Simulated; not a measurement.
# TiO (zincblende structure)

Level of theory: DFT, PBE+U (U_eff = 3 eV on Ti 3d), scalar-relativistic, collinear spin; plane waves to 420 eV with PAW datasets, 6×6×6 k-mesh, Gaussian smearing of 0.05 eV. The datasets are the program's generated set soft_2.

```yaml
crystal:
  lattice:
    - [0.00000, 2.40461, 2.40461]
    - [2.40461, 0.00000, 2.40461]
    - [2.40461, 2.40461, 0.00000]
  atoms:
    - { symbol: Ti, position: [0.00000, 0.00000, 0.00000] }
    - { symbol: O, position: [0.25000, 0.25000, 0.25000] }
```

The start was a prototype's sites filled with these elements. The Crystallography Open Database lists the compound in space groups C2/m, P-6m2, so this is a trial structure.

Starting moments: Ti 1.2 μB on each such atom, all parallel.

The open shells were started in several ways at this geometry.

(1) Which starts reach the lowest state found, and how high do the others end?
- carried from the relaxation
- from atoms, symmetry kept, no search for lower states
- from atoms, default search
- from atoms, wider search

Answer:

(1) 
```tsv
start	above the lowest (meV/atom)	gap on the mesh (eV)	P (GPa)	largest spin moment (μB)	natural occupations	electrons by representation
carried from the relaxation	0.0	metal	-0.2	1.13	Ti1 up: 0.12 0.31 0.31 0.47 0.96; Ti1 down: 0.05 0.05 0.10 0.10 0.10	1.1 in E, 1.1 in T2
from atoms, symmetry kept, no search for lower states	76.4	metal	4.3	1.27	Ti1 up: 0.20 0.20 0.20 0.85 0.85; Ti1 down: 0.05 0.05 0.09 0.09 0.09	1.7 in E, 0.6 in T2
from atoms, default search	0.0	metal	-0.2	1.13	Ti1 up: 0.12 0.31 0.31 0.47 0.96; Ti1 down: 0.05 0.05 0.10 0.10 0.10	1.1 in E, 1.1 in T2
from atoms, wider search	0.0	metal	-0.2	1.13	Ti1 up: 0.12 0.31 0.31 0.47 0.96; Ti1 down: 0.05 0.05 0.10 0.10 0.10	1.1 in E, 1.1 in T2
```

3 of 4 starts end within 2 meV/atom of the lowest state.

Representations are the program's labels for the first open shell's part-filled spin channel, by the site's point group or the nearest higher one; shares under 0.25 are left out.

Of the lowest state: With a Hubbard U or exact exchange the result depends on the state in which the open shell ends, and a lower one can't be excluded. The order of the orbitals lowers the symmetry, along an axis that is one of several equivalent ones. Site moments are of spin, integrated over atomic spheres. The k-mesh is coarse, so small energy differences aren't converged.

Cost: 5 of the runs behind this (inputs of 2 atoms) took 2.7 to 27 s of wall time each (median 19 s), on 2 threads of Arm Neoverse V1. Launch command: `dft run input.yaml --threads 2 --pin off --max-ram 2662MiB --backend cpu --events-out ev --progress --plain --runs-dir out`. The hosts were shared, so the times are rough. The program was a development build.
